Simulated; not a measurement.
Wanted: the native input for a run.

| Property | Result |
| --- | --- |
| Task | single point |
| Functional | PBE |
| Potentials or basis | built-in PAW |
| Cutoff | 420 eV (not typed: the program's choice for these potentials) |
| k mesh | 7 × 7 × 10 |
| Occupations | gaussian, width 0.021 eV |
| Spin | no spin polarisation |

MgSe:

```
Mg Se
1.0
     4.49026    0.00000    0.00000
    -2.24513    3.88868    0.00000
     0.00000    0.00000    2.75881
Mg Se
1 1
Direct
  0.00000 0.00000 0.00000
  0.66667 0.33333 0.50000
```

The cell was built by a generator and needn't be a form met in nature.

These files were run (other wordings do the same):

input.yaml

```yaml
crystal:
  lattice:
    - [4.49025951, 0.0, 0.0]
    - [-2.24512975, 3.8886788, 0.0]
    - [0.0, 0.0, 2.7588116]
  atoms:
    - { symbol: Mg, position: [0.0, 0.0, 0.0] }
    - { symbol: Se, position: [0.66666667, 0.33333333, 0.5] }
hamiltonian:
  xc: pbe
  pseudopotentials: { kind: paw }
kpoints:
  mp_grid: { grid: [7, 7, 10] }
scf:
  occupations: { method: gaussian, width: 0.021 }
output:
  forces: true
  stress: true
  eigenvalues: true
  write_density: true
  write_potential: true
  elf: true
  volumetric_format: npy
```

Potentials or basis: built-in PAW.

Run with:

```console
$ dft run input.yaml --threads 2 --pin off --max-ram 5632MiB --backend cpu --events-out ev --progress --plain --runs-dir out
```

It gave:

```yaml
Pressure: 2.7 GPa
Band_gap_on_the_k_mesh: none (metal or under the smearing width)
```

It took 3.1 s on 2 threads of Arm Neoverse V1 (shared host), peak memory 0.33 GiB.
